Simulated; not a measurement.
NaTaO3 — electric field gradients

The cell is a Materials Project structure (computed, not necessarily an observed phase) whose atoms were relaxed with PBE, the cell held.

```yaml
crystal:
  lattice:
    - [5.52000, 0.00000, 0.00000]
    - [0.00000, 7.77471, 0.00000]
    - [0.00000, 0.00000, 5.45389]
  atoms:
    - { symbol: Na, position: [0.97311, 0.75000, 0.99545] }
    - { symbol: Na, position: [0.02689, 0.25000, 0.00455] }
    - { symbol: Na, position: [0.47311, 0.75000, 0.50455] }
    - { symbol: Na, position: [0.52689, 0.25000, 0.49545] }
    - { symbol: Ta, position: [0.00000, 0.50000, 0.50000] }
    - { symbol: Ta, position: [0.00000, 0.00000, 0.50000] }
    - { symbol: Ta, position: [0.50000, 0.50000, 0.00000] }
    - { symbol: Ta, position: [0.50000, 0.00000, 0.00000] }
    - { symbol: O, position: [0.78985, 0.46315, 0.20908] }
    - { symbol: O, position: [0.21015, 0.96315, 0.79092] }
    - { symbol: O, position: [0.28985, 0.46315, 0.29092] }
    - { symbol: O, position: [0.71015, 0.96315, 0.70908] }
    - { symbol: O, position: [0.78985, 0.03685, 0.20908] }
    - { symbol: O, position: [0.21015, 0.53685, 0.79092] }
    - { symbol: O, position: [0.28985, 0.03685, 0.29092] }
    - { symbol: O, position: [0.71015, 0.53685, 0.70908] }
    - { symbol: O, position: [0.51503, 0.75000, 0.07213] }
    - { symbol: O, position: [0.48497, 0.25000, 0.92787] }
    - { symbol: O, position: [0.01503, 0.75000, 0.42787] }
    - { symbol: O, position: [0.98497, 0.25000, 0.57213] }
```

Sites (sets of like atoms) are named by element and the number of their first atom in this list.

Method: Kohn–Sham DFT, r2SCAN, plane waves and PAW, scalar-relativistic, 500 eV cutoff, Γ-centred 4×3×4 k-points, Fermi–Dirac smearing 0.02 eV.

C_Q = eQV_zz/h, which is 24.18 MHz for Q = 1 b and V_zz = 10²¹ V/m²; η = (V_xx − V_yy)/V_zz. Directions are in the Cartesian axes of the cell vectors above, for the atom listed; none is given where the gradient is under 0.02 or η is above 0.95.

Task: What field gradients does the calculation give at each kind of site?

Result: 

```json
{"site": "Na", "first atom": "1", "first shell": "8 O at 2.37–2.71 Å; also 2 O at 3.02–3.10 Å", "V_zz (10²¹ V/m²)": "-0.64", "η": "0.82", "direction of V_zz (x, y, z)": "-0.55 0.00 0.84"}
{"site": "Ta", "first atom": "5", "first shell": "6 O at 1.98–1.99 Å", "V_zz (10²¹ V/m²)": "1.88", "η": "0.35", "direction of V_zz (x, y, z)": "0.78 -0.54 0.31"}
{"site": "O9", "first atom": "9", "first shell": "2 Ta at 1.99 Å, 1 Na at 2.39 Å; also 3 Na at 2.70–3.26 Å", "V_zz (10²¹ V/m²)": "1.81", "η": "0.32", "direction of V_zz (x, y, z)": "0.69 -0.01 0.72"}
{"site": "O17", "first atom": "17", "first shell": "2 Ta at 1.98 Å, 1 Na at 2.37 Å; also 3 Na at 2.56–3.10 Å", "V_zz (10²¹ V/m²)": "1.83", "η": "0.22", "direction of V_zz (x, y, z)": "0.00 1.00 0.00"}
```

Without spin–orbit coupling the gradients at and beside Ta can be off by some per cent, at some sites by more. With these PAW files V_zz is typically within 2 to 3 % of all-electron values, but misses above 10 % occur on Ta.

The run behind this (20 atoms in its input) took 80 s of wall time on one thread of Arm Neoverse V1. Launch command: `dft run input.yaml --threads 1 --pin off --max-ram 3072MiB --backend cpu --events-out ev --progress --plain --runs-dir out`. The host was shared, so the time is rough. The program was a development build.
